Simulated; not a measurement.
All numbers below come from an electronic-structure code, DFT PBE, scalar-relativistic, plane waves, PAW. All cells share a 420 eV cutoff and Γ-centred k meshes spaced about 0.3 Å⁻¹ or finer (0.25 for metals, 2π included). Collinear spin where magnetic atoms keep a moment.

These are static total energies at zero pressure.

Two relaxed structures of MoBr2:

A. (ferromagnetic moments up to 2.8 μB)

Space group Cmmm (No. 65). a = 7.986 Å, b = 9.200 Å, c = 3.789 Å, α = 90.00°, β = 90.00°, γ = 90.00°
```csv
atom,site,symmetry,x,y,z
Mo,2b,mmm,0.5000,0.0000,0.0000
Br,4h,2mm,0.7250,0.0000,0.5000
```

B. (ferromagnetic moments up to 2.6 μB)

Space group P4_2/mmc (No. 131). a = 3.787 Å, b = 3.787 Å, c = 15.817 Å, α = 90.00°, β = 90.00°, γ = 90.00°
```json
{"atom": "Mo", "site": "2d", "symmetry": "mmm.", "x": "0.0000", "y": "0.5000", "z": "0.5000"}
{"atom": "Br", "site": "4g", "symmetry": "2mm.", "x": "0.0000", "y": "0.0000", "z": "0.8869"}
```

Question: Which is lower in energy, and by how much?

Answer: A is lower, by 26 meV/atom. A has space group Cmmm (No. 65), 46.4 Å³/atom and a gap of 0.83 eV on its mesh; B has space group P4_2/mmc (No. 131), 37.8 Å³/atom and no gap. Even the lower one lies +0.06 eV/atom against the reference forms of the elements (uncorrected), so neither is stable at this level. In A, Mo is surrounded by 4 Br at 2.61 Å; Br is surrounded by 2 Mo at 2.61 Å. In B, around Mo lie 4 Br at 2.60 Å; around Br lie 2 Mo at 2.60 Å. Both come from trial cells of a structure search, whose lowest cell (P2_1/m, 27.0 Å³/atom) lies 200 meV/atom below the lower of the two.

For metals, differences of a few meV/atom aren't resolved. No dispersion correction is applied, so the spacing and binding between layers, chains or molecules are poorly described (Cmmm, P4_2/mmc), and this can change margins and order among such cells. Kohn–Sham gaps at this level usually fall short of measured ones. The magnetic state reached may not be the lowest. Cells relaxed within their symmetry can be saddle points. Some structure types and database cells were kept out of the candidates from the start, so a known form may be missing.

Time and hardware: 3 of the runs behind this (PBE cell relaxation; inputs of 3 to 6 atoms) took 46 s to 5.4 min of wall time each, on 1 to 4 threads of Intel Xeon at 2.7 GHz. Launch command of the longest: `dft run input.yaml --threads 4 --pin off --max-ram 10240MiB --backend cpu --events-out ev --progress --plain --runs-dir out`. The hosts were shared, so the times are rough. The program was a development build.
